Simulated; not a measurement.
Method: DFT PBE, scalar-relativistic, plane waves, PAW. All cells share a 420 eV cutoff and Γ-centred k meshes spaced at most about 0.3 Å⁻¹ (about 0.25 or finer for metals, 2π included). No spin polarisation in the final relaxations.

All energies are static (0 K, no zero-point motion).

Two forms of Ti₂WN₃ were relaxed alike.

A.

```
Ti W N
1.0
     2.87786    0.00000    0.00000
    -1.43893    2.49230    0.00000
     0.00000    0.00000    8.33174
Ti W N
2 1 3
Direct
  0.33333 0.66667 0.84030
  0.33333 0.66667 0.15970
  0.33333 0.66667 0.50000
  0.00000 0.00000 0.66092
  0.00000 0.00000 0.00000
  0.00000 0.00000 0.33908
```

B.

```
Ti W N
1.0
     2.48692    1.43582    2.75854
    -2.48692    1.43582    2.75854
     0.00000   -2.87165    2.75854
Ti W N
2 1 3
Direct
  0.16558 0.16558 0.16558
  0.83442 0.83442 0.83442
  0.50000 0.50000 0.50000
  0.00000 0.66406 0.33594
  0.66406 0.33594 0.00000
  0.33594 0.00000 0.66406
```

Question: Which arrangement of the elements on these sites is preferred, and by what margin?

Answer: B is lower, by 27 meV/atom. The two share one framework of sites and differ in which element sits where. A has Ti and W ordered on tungsten carbide sites, space group P-6m2 (No. 187), 10.0 Å³/atom and no gap on its mesh; B has Ti and W ordered on tungsten carbide sites, space group R32 (No. 155), 9.9 Å³/atom and no gap. Counting N atoms around Ti and W (those within 1.25 times the shortest such distance or 1.15 times the sum of covalent radii), A and B both have Ti 6, W 6. Both come from invented guesses.

These runs have no spin–orbit coupling, which can matter for W.

Run times: of two of the runs behind this (PBE cell relaxation; inputs of 6 atoms), the shorter needed 2.4 min of wall time and the longer 3.2 min, on one thread of Arm Neoverse V1. Launch command: `dft run input.yaml --threads 1 --pin off --max-ram 2560MiB --backend cpu --events-out ev --progress --plain --runs-dir out`. The hosts were shared, so the times are rough. The program was a development build.
